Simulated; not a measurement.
LaS in the rocksalt structure

Method: PBE with spin–orbit coupling; two-component spinors; PAW, 420 eV, 10×10×10 k-mesh, Gaussian smearing of 0.05 eV. The datasets are the program's generated set soft_2.

```
La S
1.0
     0.00000    2.93980    2.93980
     2.93980    0.00000    2.93980
     2.93980    2.93980    0.00000
La S
1 1
Direct
  0.50000 0.50000 0.50000
  0.00000 0.00000 0.00000
```

The start was a prototype's sites filled with these elements; the Crystallography Open Database holds the compound in this structure.

The run above is the reference. The same cell was run again with other input settings; several of them aren't fit for production, so the rows show the settings' effect and aren't properties of the material.

| keys changed | outcome | ΔE (meV/atom) | P (GPa) | gap on the mesh (eV) | cell moment (μB) | largest force component (eV/Å) | SCF iterations | rough core-seconds | new warnings |
| --- | --- | --- | --- | --- | --- | --- | --- | --- | --- |
| none (reference) | converged | 0.0 | 0.1 | metal | 0.00 (no moment typed) | 0.000 | – | – | – |
| hamiltonian.xc: "pbe" → "r2scan" | converged | – | 0.4 | metal | 0.00 (no moment typed) | 0.000 | 7 | 7 | cutoff below recommended |
| accuracy: "high"; basis.ecutwfc: 420 → "250 eV"; hamiltonian.xc: "pbe" → "revpbe" | converged | – | 1.6 | metal | 0.00 (no moment typed) | 0.000 | 9 | 3 | cutoff below recommended |
| hamiltonian.hubbard: {"sites": [{"species": "La", "l": "f", "u_eff": 4.0}], "double_counting": "amf"} | converged | – | 0.1 | metal | 0.00 (no moment typed) | 0.000 | 7 | 9 | filled band counts differ across k points |
| hamiltonian.hubbard: {"sites": [{"species": "La", "l": "f", "u_eff": 5.0}], "double_counting": "fll"} | converged | – | 1.4 | metal | 0.00 (no moment typed) | 0.000 | 6 | 8 | filled band counts differ across k points |
| scf.occupations.width: 0.05 → null; scf.occupations.method: "gaussian" → "tetrahedron" | converged | -1.5 | 0.1 | metal | 0.00 (no moment typed) | 0.000 | 7 | 4 | band table not solved further; tetrahedron derivatives may miss energy slope |
| kpoints.mp_grid.grid: [10, 10, 10] → [12, 12, 12] | converged | -1.8 | 0.1 | metal | 0.00 (no moment typed) | 0.000 | 7 | 6 | – |
| scf.occupations.method: "gaussian" → "cold"; scf.occupations.width: 0.05 → 0.01 | converged | 0.0 | 0.1 | metal | 0.00 (no moment typed) | 0.000 | 7 | 4 | – |
| accuracy: "medium"; scf.mixing.algorithm: "anderson"; scf.mixing.beta: 0.1 | converged | 0.0 | 0.1 | metal | 0.00 (no moment typed) | 0.000 | 12 | 6 | – |

ΔE is the energy with the smearing extrapolated to zero. It is left out where the change alters the Hamiltonian or the spin treatment. The varied runs start from atomic densities (corrected by the program's trained start where that serves), with the default search for lower states unless a row changes it.

What happens with these changes: hamiltonian.dispersion: "d3bjatm"; scf.occupations.width: 0.05 → 0.01; kpoints.mp_grid.grid: [10, 10, 10] → [15, 15, 15]?

outcome converged, P (GPa) -2.3, gap on the mesh (eV) metal, cell moment (μB) 0.00 (no moment typed), largest force component (eV/Å) 0.000, SCF iterations 7, rough core-seconds 9.

The pair part of a dispersion correction pulls inward (a three-body part mostly pushes out), and in metals and ionic crystals with large ions it often overbinds.

Hardware used for the timed runs behind this: 4 threads of AMD EPYC 9B45 (Zen 5). The hosts were shared, and the program was a development build.
